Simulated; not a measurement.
# PdAu under changes of volume

One of the cells (19.279 Å³/atom); the others are scaled copies at fixed shape and fractional positions:

```
CELL_PARAMETERS angstrom
0.00000 2.68140 2.68140
2.68140 0.00000 2.68140
2.68140 2.68140 0.00000
ATOMIC_POSITIONS crystal
Pd 0.00000 0.00000 0.00000
Au 0.50000 0.50000 0.50000
```

The cell was built by a generator and needn't be a form met in nature.

```yaml
Program: an electronic-structure code
Functional: PBE
Potentials_or_basis: all-electron LAPW, scalar-relativistic
Cutoff: 309 eV (chosen from the basis error)
Basis_error_allowed: 0.0005 eV/atom
k_mesh: 9 × 9 × 9
Occupations: fermi-dirac, width 0.05 eV
Spin: no spin polarisation
```

```csv
volume (Å³/atom),energy over the lowest point (meV/atom),pressure (GPa)
18.122,27.56,8.3
18.508,11.55,5.2
18.893,2.67,2.4
19.279,0.00,0.0
19.665,2.75,-2.1
20.050,?,?
20.436,21.81,-5.5
```

**Question.** What does the run at 20.050 Å³/atom give?

**Answer.** Energy over the lowest point 10.23 meV/atom; pressure -3.9 GPa.

Worked out: A Birch-Murnaghan fit of order 3 (a polynomial in V^(-2/3)) to the other rows has its minimum at 19.27 Å³/atom with B0 = V·E''(V) = 113 GPa and B' = 5.8. It gives 10.21 meV/atom at 20.050 Å³/atom, against the run's 10.23, and -dE/dV = -4.0 GPa, against -3.9.

Energies are extrapolated to zero smearing.

Cost: 7 timed runs behind this (PBE single point; inputs of 2 atoms) needed 21 to 23 s of wall time each (median 21 s), on one thread of Arm Neoverse V1. Launch command: `dft run input.yaml --threads 1 --pin off --max-ram 3072MiB --backend cpu --events-out ev --progress --plain --runs-dir out`. The hosts were shared, so the times are rough. The program was a development build.
